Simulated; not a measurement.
**What a trial cell of Ta2P relaxes into**

Theory: DFT PBE, scalar-relativistic, plane waves, PAW. Cutoff 420 eV, Γ-centred k mesh, Gaussian smearing, no spin polarisation in the final step.

The start puts Ta2P on the beta-cristobalite structure type (Fd-3m, No. 227), with P in place of Si, Ta in place of O, at a guessed volume.

```yaml
crystal:
  lattice:
    - [0.00000, 4.08478, 4.08478]
    - [4.08478, 0.00000, 4.08478]
    - [4.08478, 4.08478, 0.00000]
  atoms:
    - { symbol: Ta, position: [0.62500, 0.62500, 0.62500] }
    - { symbol: Ta, position: [0.12500, 0.62500, 0.62500] }
    - { symbol: Ta, position: [0.62500, 0.62500, 0.12500] }
    - { symbol: Ta, position: [0.62500, 0.12500, 0.62500] }
    - { symbol: P, position: [0.50000, 0.50000, 0.50000] }
    - { symbol: P, position: [0.75000, 0.75000, 0.75000] }
```

Steps on the 4×4×4 mesh (6 atoms). 11 of 11 steps are shown, and the free energy counts from the last. Trial steps that were taken back and renewals of the plane-wave basis can be among the rows.

```
step  ΔF (meV/atom) V (Å³/atom) P (GPa)
   1         5936.6        22.72   132.78
   2         3626.6        26.21    83.59
   3         2057.2        30.03    50.69
   4         1042.9        34.22    28.92
   5          433.3        38.89    14.16
   6          154.7        43.97     4.22
   7          116.9        47.12    -0.15
   8           15.6        47.12     2.11
   9            1.3        48.93     0.52
  10            0.3        49.59     0.01
  11            0.0        49.59     0.01
```

A final relaxation ran on a 6×6×6 mesh. The relaxed crystal, Fd-3m (No. 227):

```
Ta P
1.0
     0.00000    5.29856    5.29856
     5.29856    0.00000    5.29856
     5.29856    5.29856    0.00000
Ta P
4 2
Direct
  0.62500 0.62500 0.62500
  0.12500 0.62500 0.62500
  0.62500 0.62500 0.12500
  0.62500 0.12500 0.62500
  0.50000 0.50000 0.50000
  0.75000 0.75000 0.75000
```

For Ta2P, the volume per atom is 49.59 Å³. The density is 4.39 g/cm³, the energy over the elements is 2.76 eV/atom and the gap on the 6×6×6 mesh is 0 eV (a metal).

The zero of energy is the elements' standard structures at the same level; no fitted shifts are applied.

The final run used a 6×6×6 mesh on its 6-atom cell and 0.10 eV smearing. For metals, differences of a few meV/atom aren't resolved. Spin–orbit coupling is left out.

A structure relaxed within its symmetry needn't be a true minimum.

Cost: 3 runs of about 1.4 core-minutes in all, on Arm Neoverse V1 (shared hosts).